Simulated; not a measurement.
Relaxing osmium (fcc)

The calculation used DFT, PBE, plane waves (420 eV) with PAW, scalar-relativistic.

k-point mesh 14×14×14, Fermi-Dirac smearing 0.1 eV, no spin polarisation. Cell and atoms relax.

Starting structure:

```cif
data_structure
_symmetry_space_group_name_H-M 'P 1'
_symmetry_Int_Tables_number 1
_cell_length_a 2.7047
_cell_length_b 2.7047
_cell_length_c 2.7047
_cell_angle_alpha 60.000
_cell_angle_beta 60.000
_cell_angle_gamma 60.000
_cell_volume 13.99
loop_
_atom_site_label
_atom_site_type_symbol
_atom_site_fract_x
_atom_site_fract_y
_atom_site_fract_z
_atom_site_occupancy
Os1 Os 0.00000 0.00000 0.00000 1
```

Task: What cell does the relaxation end in?

Result: Fm-3m with a = 3.857 Å; 14.35 Å³ per atom against 13.99 at the start (2.6 %).

Task: How much energy does the relaxation gain?

Result: 11.3 meV per atom.

Timing: the PBE relaxation behind this took 7.3 s on one thread of Intel Xeon Platinum 8259CL (Skylake/Cascade Lake). The host was shared with other jobs. The program was a development build.
